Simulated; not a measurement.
Computed with DFT PBE, scalar-relativistic, plane waves, PAW. Cutoff 420 eV, Γ-centred meshes of about 0.25 Å⁻¹ or finer for metals and 0.3 Å⁻¹ for insulators (2π included), Gaussian smearing. No spin polarisation.

Temperature and zero-point effects are left out.

Two relaxed structures of Ga₃B₂As:

1. Space group P3m1 (No. 156), trigonal, a = 3.066 Å, c = 10.889 Å. Around Ga on its first site lie 1 As at 2.79 Å and 9 Ga at 2.95–3.07 Å; around Ga on its second site lie 6 B at 2.47–2.50 Å, 3 As at 2.83 Å and 6 Ga at 3.07 Å; Ga on its third site has 6 B at 2.50–2.53 Å and 9 Ga at 2.95–3.07 Å; around B on its first site lie 3 B at 1.77 Å and 6 Ga at 2.50 Å; around As lie 4 Ga at 2.79–2.83 Å and 6 As at 3.07 Å; 1 more site not described.

2. Space group Cmmm (No. 65), orthorhombic, a = 3.253 Å, b = 13.188 Å, c = 4.579 Å. Around Ga on a site of symmetry m2m lie 4 B at 2.67 Å, 2 As at 2.72 Å, 2 Ga at 2.75 Å, 4 Ga at 3.17–3.25 Å and 4 B at 3.53 Å; Ga on a site of symmetry mmm has 4 As at 2.81 Å, 6 Ga at 3.17–3.25 Å and 4 B at 3.40 Å; B is surrounded by 2 B at 1.63 Å, 4 Ga at 2.67 Å, 2 B at 3.25 Å and 6 Ga at 3.40–3.53 Å; As is surrounded by 8 Ga at 2.72–2.81 Å and 2 As at 3.25 Å.

Question: Which form is favoured at zero pressure, and by what margin per atom?

Answer: Cell 1 is lower, by 130 meV/atom. Cell 1 has space group P3m1 (No. 156), 14.8 Å³/atom and no gap on its mesh; cell 2 has space group Cmmm (No. 65), 16.4 Å³/atom and no gap. Counting As or B atoms around Ga (for each partner element, those within 1.25 times its shortest distance or 1.15 times the sum of covalent radii, where it is the nearest in units of that sum or under 1.3; a plus sign parts groups by distance over the sum of covalent radii; the shortest distance is added where it exceeds 1.18 times the sum of covalent radii; a slash parts the counts of unlike sites), cell 1 has Ga 1/6 from 2.5 Å/9 and cell 2 has Ga 4/2+4. Cell 1 holds B–B nets (shortest 1.77 Å); cell 2 holds B–B chains (shortest 1.63 Å). The denser one is the lower, and pressure would at first widen the difference. Even the lower one lies +0.26 eV/atom against the reference forms of the elements (uncorrected), so neither is stable at this level. Both come from trial cells of a structure search.

Cell 1 has imaginary phonons (to 119i cm⁻¹), so it is a saddle point at this level. Other cells relaxed within their symmetry can be saddle points.

Wall-clock times, where recorded: PBE cell relaxation (2 runs, 6 atoms), 2.5 to 2.6 min each on one thread; PBE phonon run, 20 min on 3 threads. They ran on Intel Xeon Platinum 8259CL (Skylake/Cascade Lake). Launch command of the longest: `dft run input.yaml --threads 3 --pin off --max-ram 7680MiB --backend cpu --events-out ev --progress --plain --runs-dir out`. Each time covers all that its run computed. The hosts were shared, and the program was a development build.
